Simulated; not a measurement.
Two free-standing sheets computed with a PAW code: NaF (honeycomb monolayer, relaxed with r2SCAN, a = 3.686 Å); PbS2 (2H monolayer, relaxed with r2SCAN, a = 3.726 Å). Levels count from the vacuum; they are Kohn-Sham or hybrid levels of free sheets, without interface dipoles, strain from stacking or quasiparticle shifts. Computed values alone, no measurements; non-magnetic cells, some hypothetical.

```json
{"level": "r2SCAN", "NaF valence top (eV)": "-7.27", "NaF conduction bottom (eV)": "-0.91", "PbS2 valence top (eV)": "-6.82", "PbS2 conduction bottom (eV)": "-6.50"}
{"level": "HSE06", "NaF valence top (eV)": "-8.36", "NaF conduction bottom (eV)": "-1.06", "PbS2 valence top (eV)": "-7.08", "PbS2 conduction bottom (eV)": "-6.35"}
{"level": "PBE0", "NaF valence top (eV)": "-8.77", "NaF conduction bottom (eV)": "-0.75", "PbS2 valence top (eV)": "-7.45", "PbS2 conduction bottom (eV)": "-6.02"}
```

**Work out the band offsets of the pair with HSE06.** Valence offset: -7.08 − (-8.36) = 1.28 eV, with PbS2 on top. Conduction offset: |-1.06 − (-6.35)| = 5.29 eV, with PbS2 lower.

**Which type of alignment is that, and where do carriers collect?** Type I: both edges of PbS2 lie inside the gap of NaF, so electrons and holes collect in PbS2. All levels in the table give this type.

**What is the lattice mismatch?** (3.726 − 3.686)/3.686 = +1.1 %, small enough for a commensurate stack with little strain.

**Do the edges of PbS2 straddle the water redox levels at pH 0, −4.44 and −5.67 eV?** The conduction bottom, -6.35 eV, lies 1.91 eV below H⁺/H₂, and the valence top, -7.08 eV, 1.41 eV below O₂/H₂O: no.

Spin-orbit coupling is left out; in compounds of Pb, Bi, Tl or Hg it can lower a gap by up to about 1 eV, split its edges or invert the bands.

The meshes of the hybrids are coarse, so their gaps aren't converged to the digits shown.

Timing: 12 timed runs behind this (inputs of 2 to 3 atoms) took 5.5 to 41 s of wall time each (median 25 s), on 2 threads of AMD EPYC 7R13 (Zen 3), plus one NVIDIA H100 GPU for 8 of the runs. Among them: PBE band structure (2 runs), 5.5 to 8.1 s each on 2 threads; PBE0 single point (2 runs), 29 to 41 s each on one NVIDIA H100 GPU, with 2 threads. Each time covers all that its run computed. The hosts were shared with other jobs. The program was a development build.
